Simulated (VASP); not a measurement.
# C: optimised effective potential

C, Fd-3m (no. 227), 2 atoms in the cell. HF, optimised effective potential; PAW potentials C_GW (PBE set).

## Input

INCAR.step1:
```
SYSTEM = C
ENCUT = 500 ; GGA = PE
ISMEAR = 0 ; LREAL = .False.
LWAVE = .True. ; PREC = Normal
SIGMA = 0.05
```

INCAR.step2:
```
SYSTEM = C
AEXX = 1.0 ; AGGAC = 0.0
ALDAC = 0.0 ; ALGO = Normal
EDIFF = 1E-5 ; ENCUT = 500
EXXOEP = 1 ; GGA = PE
ISMEAR = 0 ; LHFCALC = .True.
LREAL = .False. ; LVTOT = .True.
LWAVE = .True. ; NBANDS = 16
NELM = 60 ; PREC = Normal
PRECFOCK = Normal ; SIGMA = 0.05
```

INCAR.step3, as INCAR.step2 but for:
```
- EXXOEP = 1
- LVTOT = .True.
- LWAVE = .True.
- NBANDS = 16
+ EXXOEP = 2
+ ICHARG = 4
+ LWAVE = .False.
+ NBANDS = 64
```

KPOINTS:
```
Automatic mesh
0
Gamma
  4 4 4
  0 0 0
```

POSCAR:
```
C
1.0
    0.0000000000      1.7833700000      1.7833700000
    1.7833700000      0.0000000000      1.7833700000
    1.7833700000      1.7833700000      0.0000000000
C
2
Direct
    0.7500000000      0.7500000000      0.7500000000
    0.5000000000      0.5000000000      0.5000000000
```

Commands (each step's output is kept before the next begins):
```
cat potpaw_PBE.64/C_GW/POTCAR > POTCAR
cp INCAR.step1 INCAR
mpirun -np 4 vasp_std > vasp.out
cp INCAR.step2 INCAR
mpirun -np 4 vasp_std > vasp.out
cp INCAR.step3 INCAR
mpirun -np 4 vasp_std > vasp.out
```

## Result

- Gap of the local potential (eV): 5.01
- PBE gap (eV): 4.43

VASP 6.6.1 took 232 s on 4 cores (AMD EPYC 7571), a shared host.
